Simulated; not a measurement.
# Energy ranking of OsCl4 structures

The calculation used DFT PBE, scalar-relativistic, plane waves, PAW. All cells share a 420 eV cutoff and Γ-centred k meshes spaced at most about 0.3 Å⁻¹ (about 0.25 or finer for metals, 2π included). Spin is collinear in cells that carry moments; the others ran without spin or lost their moments.

Formation energies are uncorrected and refer to the elements' standard structures at the same level (Cl₂ as a molecule).

Temperature and zero-point effects are left out. The comparison covers the computed candidates alone. The k mesh leaves some 4 meV/atom of noise in the energy of each metallic cell. No dispersion correction is applied, so the spacing and binding between layers, chains or molecules are poorly described (Cmmm, I4/mmm, I-43m), and this can change margins and order among such cells. These runs have no spin–orbit coupling, which can matter for Os. Kohn–Sham gaps at this level usually fall short of measured ones. The magnetic state reached may not be the lowest.

Invented guesses and database cells were relaxed alike, and ends that match in structure, energy and magnetic state were merged. ΔE counts from the first row. Coordination counts Cl atoms around Os (those within 1.25 times the shortest such distance or 1.15 times the sum of covalent radii). The ends were matched against large subsets of the Crystallography Open Database and the Materials Project, so a missing match doesn't prove that a structure is unreported.

```csv
#,reached from,type and space group,atoms,Å³/atom,coordination,ΔE (meV/atom),gap on mesh (eV),moments,in databases
1,a cell as deposited in COD,Cmmm (No. 65),5,30.4,Os 6,0,0.58,"parallel, 1.0 μB",COD
2,PbF4 type (I4/mmm),I4/mmm (No. 139),5,32.9,Os 6,239,0.00,"parallel, 1.6 μB",no match
3,GeF4 type (I-43m),I-43m (No. 217),5,48.2,Os 4,244,0.85,none,no match
```

The lowest: Space group Cmmm (No. 65), orthorhombic, a = 8.566 Å, b = 9.779 Å, c = 3.632 Å. Os has 6 Cl at 2.27–2.39 Å; Cl on a site of symmetry m2m has 2 Os at 2.39 Å; Cl on a site of symmetry 2mm is surrounded by 1 Os at 2.27 Å. Its energy over the elements is −0.444 eV/atom. It is a structure that the Crystallography Open Database (COD) lists.

```cif
data_structure
_symmetry_space_group_name_H-M 'P 1'
_symmetry_Int_Tables_number 1
_cell_length_a 6.5003
_cell_length_b 6.5003
_cell_length_c 3.6319
_cell_angle_alpha 90.000
_cell_angle_beta 90.000
_cell_angle_gamma 97.566
_cell_volume 152.13
loop_
_atom_site_label
_atom_site_type_symbol
_atom_site_fract_x
_atom_site_fract_y
_atom_site_fract_z
_atom_site_occupancy
Os1 Os 0.50000 0.50000 0.50000 1
Cl1 Cl 0.65941 0.34059 0.00000 1
Cl2 Cl 0.34059 0.65941 0.00000 1
Cl3 Cl 0.76529 0.76529 0.50000 1
Cl4 Cl 0.23470 0.23470 0.50000 1
```

The second: Space group I4/mmm (No. 139), tetragonal, a = 4.860 Å, c = 13.926 Å. Around Os lie 2 Cl at 2.26 Å and 4 Cl at 2.43 Å; Cl on a site of symmetry mmm has 2 Os at 2.43 Å; Cl on a site of symmetry 4mm is surrounded by 1 Os at 2.26 Å. Counting Cl atoms around Os, the first and the second both have Os 6. Cells relaxed within their symmetry can be saddle points.

```
Os Cl
1.0
    -2.43005    2.43005    6.96318
     2.43005   -2.43005    6.96318
     2.43005    2.43005   -6.96318
Os Cl
1 4
Direct
  0.00000 0.00000 0.00000
  0.50000 0.00000 0.50000
  0.00000 0.50000 0.50000
  0.16259 0.16259 0.00000
  0.83741 0.83741 0.00000
```

Some structure types and database cells were kept out of the candidates from the start, so a known form may be missing.
